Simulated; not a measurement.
input.yaml

```yaml
crystal:
  lattice:
    - [0.0, 1.9567730079, 1.9567730079]
    - [1.9567730079, 0.0, 1.9567730079]
    - [1.9567730079, 1.9567730079, 0.0]
  atoms:
    - { symbol: Pd, position: [0.0, 0.0, 0.0], spin: 0.436 }
hamiltonian:
  xc: r2scan
  pseudopotentials:
    kind: paw
    paw:
      Pd: "pseudopotentials/Pd.paw"
basis:
  ecutwfc: 200
  fft_grid_basis: typed
kpoints:
  mp_grid: { grid: [14, 14, 14], shift: [0, 0, 0] }
magnetization:
  spin_polarized: true
scf:
  occupations: { method: fermi_dirac, width: 0.05 }
  lower_state_search: "off"
output:
  stress: true
```

Terminal output

```
Warning: basis.ecutwfc = 200 eV is below the records' recommended 500 eV, and the density's cutoff is lower with it unless basis.ecutrho_ratio is high enough to keep the records' density cutoff: compare with a run at a higher cutoff
Engine: dft, aarch64-unknown-linux-gnu
Pseudopotentials: kind: paw
Pseudopotential: Pd, paw, valence charge 18, recommended cutoff 500 eV (meta_gga) 
Functional definition: r2SCAN
  parameter k0 = 0.174
  parameter k1 = 0.065
  parameter a1 = 4.9479
  exchange = r2scan_x(k0 = k0, k1 = k1, a1 = a1)
  correlation = r2scan_c
Crystal: 1 atoms, lattice volume = 14.985 Å³
Basis set: ecut = 200 eV, 113 PW (Γ), exchange–correlation on 60×60×60 points (64 copies of the dense FFT grid, shifted against one another)
Bands: 14, of which v1, the nominal top of the filled ones, is band 9 counted from 1 (8 counted from 0)
Symmetry: 48 space group operations
Space group: Fm-3m (ITA 225), of the structure as read, at distance tolerance 2.5e-5 Å
Magnetic group: BNS 225.116 (UNI 1618), of the structure as read, at distance tolerance 2.5e-5 Å
k-points: 104 of 2744
Non-local potential: Pd, projectors of the file, l = 0: 2, l = 1: 2, l = 2: 2, l = 3: 1
PAW form: soft (Blöchl's): semilocal exchange-correlation on the pseudo side does not see the compensation charge
PAW frozen core: Pd, regenerated for the run's functional (the file was generated under x = pbe(κ = 0.804, μ = 0.2195149727645171), c = pbe(β = 0.06672455060314922))
PAW one-centre angular grid: Pd, 590 points (default); XC on 160 Gauss nodes
Initial density: superposition of atomic densities (chi_scale 0.1, normalization cell)
Starting moments: Σ|m| = 0.436 μB on 1 of 1 site
Initial wavefunctions: pseudopotential atomic-orbital guess
Functional: x = r2scan, c = r2scan; τ floored in thin density (d = 2e-4 eV/Å³)
SCF iter   1: F=-6969.025010 eV  HF=-6976.443499 eV  |F-HF|=7.42e0  |Δ(HF+E_count)|=         —  Δρ=1.39e-1 (↑1.39e-1 ↓1.28e-1)  dr2=8.53e0  dr2_τ=1.38e-1  dr2_m=9.08e-3  M=0.384 μB ∫|m|=0.400 μB  β_m=0.30  ethr=3.10e-3  ⟨swp⟩=5.3  Hψ=14549  notcnv=0
SCF iter   2: F=-6972.133611 eV  HF=-6974.345948 eV  |F-HF|=2.21e0  |Δ(HF+E_count)|=    2.10e0  Δρ=7.72e-2 (↑7.72e-2 ↓7.50e-2)  dr2=2.69e0  dr2_τ=2.29e-2  dr2_m=3.69e-3  M=0.433 μB ∫|m|=0.448 μB  β_m=1.00  ethr=3.10e-3  ⟨swp⟩=2.1  Hψ=8004  notcnv=0  defer=102  κ⁻¹=1.0e0(r=1)
SCF iter   3: F=-6973.572597 eV  HF=-6973.468647 eV  |F-HF|=1.04e-1  |Δ(HF+E_count)|=   8.77e-1  Δρ=7.82e-3 (↑7.82e-3 ↓7.62e-3)  dr2=7.77e-3  dr2_τ=8.84e-3  dr2_m=1.09e-4  M=0.409 μB ∫|m|=0.439 μB  β_m=0.30  ethr=3.10e-3  ⟨swp⟩=2.1  Hψ=6882  notcnv=0  defer=102  κ⁻¹=7.4e-5(r=2)
SCF iter   4: F=-6973.574859 eV  HF=-6973.574338 eV  |F-HF|=5.21e-4  |Δ(HF+E_count)|=   1.06e-1  Δρ=3.39e-3 (↑2.63e-3 ↓3.39e-3)  dr2=3.93e-3  dr2_τ=7.43e-5  dr2_m=1.06e-4  M=0.403 μB ∫|m|=0.433 μB  β_m=0.30  ethr=4.32e-5  ⟨swp⟩=2.0  Hψ=7338  notcnv=0  defer=125  κ⁻¹=4.6e-5(r=3)
SCF iter   5: F=-6973.576198 eV  HF=-6973.575538 eV  |F-HF|=6.59e-4  |Δ(HF+E_count)|=   1.20e-3  Δρ=9.38e-4 (↑6.72e-4 ↓9.38e-4)  dr2=1.23e-4  dr2_τ=6.04e-6  dr2_m=4.58e-5  M=0.403 μB ∫|m|=0.434 μB  β_m=1.00  ethr=2.18e-5  ⟨swp⟩=2.2  Hψ=5637  notcnv=0  defer=125  κ⁻¹=7.8e-7(r=4)
SCF iter   6: F=-6973.576193 eV  HF=-6973.576287 eV  |F-HF|=9.47e-5  |Δ(HF+E_count)|=   7.49e-4  Δρ=8.39e-4 (↑5.97e-4 ↓8.39e-4)  dr2=2.78e-4  dr2_τ=4.88e-6  dr2_m=2.46e-6  M=0.402 μB ∫|m|=0.436 μB  β_m=1.00  ethr=6.85e-7  ⟨swp⟩=2.0  Hψ=5521  notcnv=0  defer=125  κ⁻¹=7.1e-8(r=5)
SCF iter   7: F=-6973.576303 eV  HF=-6973.576308 eV  |F-HF|=5.07e-6  |Δ(HF+E_count)|=   2.08e-5  Δρ=1.99e-4 (↑1.85e-4 ↓1.99e-4)  dr2=2.14e-5  dr2_τ=7.48e-7  dr2_m=7.68e-8  M=0.402 μB ∫|m|=0.436 μB  β_m=0.30  ethr=6.85e-7  ⟨swp⟩=2.4  Hψ=5616  notcnv=0  defer=125  κ⁻¹=8.6e-10(r=6)
SCF iter   8: F=-6973.576310 eV  HF=-6973.576315 eV  |F-HF|=4.98e-6  |Δ(HF+E_count)|=   6.95e-6  Δρ=1.49e-4 (↑1.49e-4 ↓1.39e-4)  dr2=1.13e-5  dr2_τ=8.17e-8  dr2_m=6.47e-8  M=0.401 μB ∫|m|=0.436 μB  β_m=0.30  ethr=1.19e-7  ⟨swp⟩=1.0  Hψ=2788  notcnv=0  defer=125  κ⁻¹=1.7e-10(r=7)
SCF iter   9: F=-6973.576316 eV  HF=-6973.576314 eV  |F-HF|=2.08e-6  |Δ(HF+E_count)|=   1.58e-6  Δρ=5.05e-5 (↑2.66e-5 ↓5.05e-5)  dr2=2.39e-7  dr2_τ=6.05e-8  dr2_m=1.56e-7  M=0.401 μB ∫|m|=0.436 μB  β_m=0.30  ethr=6.28e-8  ⟨swp⟩=2.1  Hψ=3893  notcnv=0  defer=125  κ⁻¹=7.1e-13(r=8)
SCF iter  10: F=-6973.576316 eV  HF=-6973.576315 eV  |F-HF|=1.12e-6  |Δ(HF+E_count)|=   1.16e-6  Δρ=2.92e-5 (↑2.87e-5 ↓2.92e-5)  dr2=5.80e-9  dr2_τ=1.43e-9  dr2_m=1.11e-7  M=0.401 μB ∫|m|=0.436 μB  β_m=0.30  ethr=5.56e-10  ⟨swp⟩=3.0  Hψ=7531  notcnv=0  κ⁻¹=2.2e-12(r=8)
SCF iter  11: F=-6973.576316 eV  HF=-6973.576315 eV  |F-HF|=5.29e-7  |Δ(HF+E_count)|=   6.39e-7  Δρ=3.44e-5 (↑2.14e-5 ↓3.44e-5)  dr2=5.52e-8  dr2_τ=1.71e-9  dr2_m=1.00e-7  M=0.401 μB ∫|m|=0.436 μB  β_m=0.30  ethr=3.22e-11  ⟨swp⟩=3.0  Hψ=7524  notcnv=0  κ⁻¹=2.3e-10(r=8)
SCF iter  12: F=-6973.576316 eV  HF=-6973.576316 eV  |F-HF|=2.99e-7  |Δ(HF+E_count)|=   2.85e-7  Δρ=2.32e-5 (↑2.32e-5 ↓2.22e-5)  dr2=2.89e-9  dr2_τ=9.33e-10  dr2_m=6.93e-8  M=0.401 μB ∫|m|=0.436 μB  β_m=0.30  ethr=3.22e-11  ⟨swp⟩=3.0  Hψ=7424  notcnv=0  κ⁻¹=1.9e-10(r=8)
SCF iter  13: F=-6973.576316 eV  HF=-6973.576316 eV  |F-HF|=1.66e-7  |Δ(HF+E_count)|=   1.57e-7  Δρ=2.37e-5 (↑1.75e-5 ↓2.37e-5)  dr2=5.19e-9  dr2_τ=8.01e-10  dr2_m=5.51e-8  M=0.401 μB ∫|m|=0.436 μB  β_m=0.30  ethr=1.60e-11  ⟨swp⟩=3.0  Hψ=7070  notcnv=0  κ⁻¹=3.6e-11(r=8)
SCF iter  14: F=-6973.576316 eV  HF=-6973.576316 eV  |F-HF|=9.40e-8  |Δ(HF+E_count)|=   8.59e-8  Δρ=2.07e-5 (↑1.48e-5 ↓2.07e-5)  dr2=4.60e-9  dr2_τ=5.77e-10  dr2_m=4.09e-8  M=0.401 μB ∫|m|=0.436 μB  β_m=1.20  ethr=1.60e-11  ⟨swp⟩=2.8  Hψ=6095  notcnv=0
Mixer restart at iter 14: flushing history
spin-set hold released at iteration 14 (site moments contracting): the magnetisation degrees of freedom join the quasi-Newton model from the next iteration; the mixer history was flushed
SCF iter  15: F=-6973.576316 eV  HF=-6973.576316 eV  |F-HF|=2.18e-8  |Δ(HF+E_count)|=   1.33e-7  Δρ=7.33e-6 (↑4.13e-6 ↓7.33e-6)  dr2=3.30e-9  dr2_τ=4.03e-10  dr2_m=1.21e-9  M=0.401 μB ∫|m|=0.435 μB  β_m=1.20  ethr=1.60e-11  ⟨swp⟩=3.0  Hψ=7204  notcnv=0  κ⁻¹=1.0e0(r=1)
SCF iter  16: F=-6973.576316 eV  HF=-6973.576316 eV  |F-HF|=1.30e-8  |Δ(HF+E_count)|=   3.90e-9  Δρ=4.63e-6 (↑3.66e-6 ↓4.63e-6)  dr2=1.50e-9  dr2_τ=5.80e-11  dr2_m=3.93e-10  M=0.401 μB ∫|m|=0.435 μB  β_m=1.20  ethr=1.60e-11  ⟨swp⟩=2.1  Hψ=5655  notcnv=0  κ⁻¹=2.5e-2(r=2)
SCF iter  17: F=-6973.576316 eV  HF=-6973.576316 eV  |F-HF|=7.64e-10  |Δ(HF+E_count)|=   9.21e-9  Δρ=1.92e-6 (↑1.92e-6 ↓1.90e-6)  dr2=3.12e-10  dr2_τ=1.16e-11  dr2_m=4.49e-11  M=0.401 μB ∫|m|=0.435 μB  ethr=8.31e-12  ⟨swp⟩=2.0  Hψ=5644  notcnv=0
SCF 1 converged in 17 iterations: F = -6973.576316 eV  dr2 = 3.12e-10
this state was not tested for a lower state beside it, because the mixer in use, unlike msr1, does not test its closes by its own steps (another_mixer; see scf.mixing.algorithm and scf.lower_state_search)
SCF converged after 17 iterations
Magnetization: 0.4007 μB (9.2004 up, 8.7996 down)
Absolute magnetization: 0.4354 μB (∫|ρ↑−ρ↓|, with the PAW one-centre terms)
Spin contamination: 0.0020 ħ² per cell (⟨S²⟩ above its minimum at these occupations)
Per-site moments (μB) at R_I (Å): [(0.4164728608111739, 1.1415091570813325)]
Free energy (F): -6973.576316 eV
Harris-Foulkes:  -6973.576316 eV  (|F-HF|=7.64e-10)
Internal energy: -6973.563098 eV  (E = F + TS)
E sigma→0 (E₀):  -6973.569707 eV
Entropy (-TS):   -0.013218 eV (-13.218 meV/atom)
Fermi energy:    18.941284 eV
--- Per-component energies (eV) ---
  E_band       = -176.648037
  E_kinetic    = 550.855252
  E_local      = -1744.758910  (includes V_loc(G=0)·N_el)
  E_nonlocal   = 183.083948
  E_hartree    = 700.062341
  E_xc         = -167.627364
  E_vxc        = -243.081609  (∫ρ·V_xc dr)
  E_paw        = -3761.849739  (= ΣΔE_a)
  E_vpaw       = -340.532711  (= ΣTr[D̂ρ^β])
  E_aug_tail   = 0.016566  (compensation charges beyond the density's cutoff)
  E_vtau       = 17.644743  (kinetic-family band-sum trace: ∫τ·v_τ [+ j·A + Jᵃ·Aᵃ] dr)
  E_ewald      = -2732.893106
  E_core_change = -0.452087  (= ΣΔE_core)
  E_smearing   = -0.013218  (= −TS)
  E_closure    = 0.000000  (closes the sum)
  Σ components = -6973.576316   (vs F -6973.576316, Δ=0.00e0)
--- Stress (GPa, compression-positive) ---
       -4.094695       0.000000      -0.000000
        0.000000      -4.094695       0.000000
       -0.000000      -0.000000      -4.094695
  P = ⅓ Tr σ = -4.0947 GPa (-40.947 kbar)
```

Launched by

```sh
dft run input.yaml --threads 2 --pin off --max-ram 5120MiB --backend cpu --events-out ev --progress --plain --runs-dir out
```

On 2 threads of Arm Neoverse N1 (shared host) this took about 3.7 s of wall time and 6.9 s of CPU time, with 0.28 GiB at the peak.
